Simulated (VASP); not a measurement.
# Ta₂N: training a machine-learned force field on the fly

Ta₂N, P-3m1 (no. 164), 18 atoms in the cell. PBE, on-the-fly training of a machine-learned force field; PAW potentials Ta, N (PBE set).

Ensemble: NpT.

## Input

INCAR.step1:
```
GGA      = PE             # functional
PREC     = Normal         # precision mode
ENCUT    = 520            # plane-wave cutoff, eV
EDIFF    = 1E-5           # SCF threshold, eV
NELM     = 60             # most SCF steps
ALGO     = Fast           # electronic algorithm
LREAL    = Auto         
LASPH    = T              # aspherical terms in the spheres
ISMEAR   = -1             # smearing method
SIGMA    = 0.05           # smearing width, eV
ISYM     = 0            
LWAVE    = F              # write WAVECAR
LCHARG   = F              # write CHGCAR
IBRION   = 0              # ionic algorithm
NSW      = 4000           # ionic steps
POTIM    = 1.0            # step
TEBEG    = 150          
TEEND    = 650          
MDALGO   = 3            
ISIF     = 3              # what is computed and relaxed
LANGEVIN_GAMMA= 10 10        
LANGEVIN_GAMMA_L= 10           
PMASS    = 100          
RANDOM_SEED= 155746 0 0   
ML_LMLFF = T            
ML_MODE  = train        
KPAR     = 8             
```

INCAR.step2:
```
GGA      = PE             # functional
PREC     = Normal         # precision mode
ENCUT    = 520            # plane-wave cutoff, eV
EDIFF    = 1E-5           # SCF threshold, eV
NELM     = 60             # most SCF steps
ALGO     = Fast           # electronic algorithm
LREAL    = Auto         
LASPH    = T              # aspherical terms in the spheres
ISMEAR   = -1             # smearing method
SIGMA    = 0.05           # smearing width, eV
ISYM     = 0            
LWAVE    = F              # write WAVECAR
LCHARG   = F              # write CHGCAR
ML_LMLFF = T            
ML_MODE  = refit        
KPAR     = 8             
```

KPOINTS:
```
k-points
0
Gamma
  3 2 3
```

POSCAR:
```
Ta2N
1.0
    6.2257230120      0.0000000000      0.0000000000
   -4.6692922590      8.0874514278      0.0000000000
    0.0000000000      0.0000000000      4.8698410000
Ta N
12 6
Direct
    0.1666666666      0.2222222222      0.2547110000
    0.1666666666      0.5555555556      0.2547110000
    0.1666666666      0.8888888889      0.2547110000
    0.6666666667      0.2222222222      0.2547110000
    0.6666666667      0.5555555556      0.2547110000
    0.6666666666      0.8888888889      0.2547110000
    0.3333333334      0.1111111111      0.7452890000
    0.3333333334      0.4444444444      0.7452890000
    0.3333333334      0.7777777778      0.7452890000
    0.8333333334      0.1111111111      0.7452890000
    0.8333333334      0.4444444444      0.7452890000
    0.8333333334      0.7777777778      0.7452890000
    0.0000000000      0.0000000000      0.0000000000
    0.0000000000      0.3333333333      0.0000000000
    0.0000000000      0.6666666667      0.0000000000
    0.5000000000      0.0000000000      0.0000000000
    0.5000000000      0.3333333333      0.0000000000
    0.5000000000      0.6666666667      0.0000000000
```

Commands (each step's output is kept before the next begins):
```
cat potpaw_PBE.64/Ta/POTCAR potpaw_PBE.64/N/POTCAR > POTCAR
cp INCAR.step1 INCAR
mpirun -np 8 vasp_std > vasp.out
cp ML_ABN ../ML_AB1
cp ML_FFN ../ML_FFB
cp ML_ABN ML_AB
cp INCAR.step2 INCAR
mpirun -np 8 vasp_std > vasp.out
cp ML_FFN ../ML_FF
```

## Result

- Force error on the training data (eV/Å): 0.0483
- Energy error on the training data (eV/atom): 0.00068
- Steps with first-principles forces: 247
- Steps in all: 4000

Stages of the training:

| From (K) | To (K) | Steps | With first-principles forces | Force error (eV/Å) |
|---|---|---|---|---|
| 150 | 650 | 4000 | 247 | 0.0550 |

The force field was trained in 4000 steps, 247 of them with a first-principles calculation.

Limits: the cell is only 4.9 Å across, so each atom moves in step with near copies of itself.

VASP 6.6.1 took 3576 s on 8 cores (AMD EPYC 9R45 (Zen 5)), a shared host.
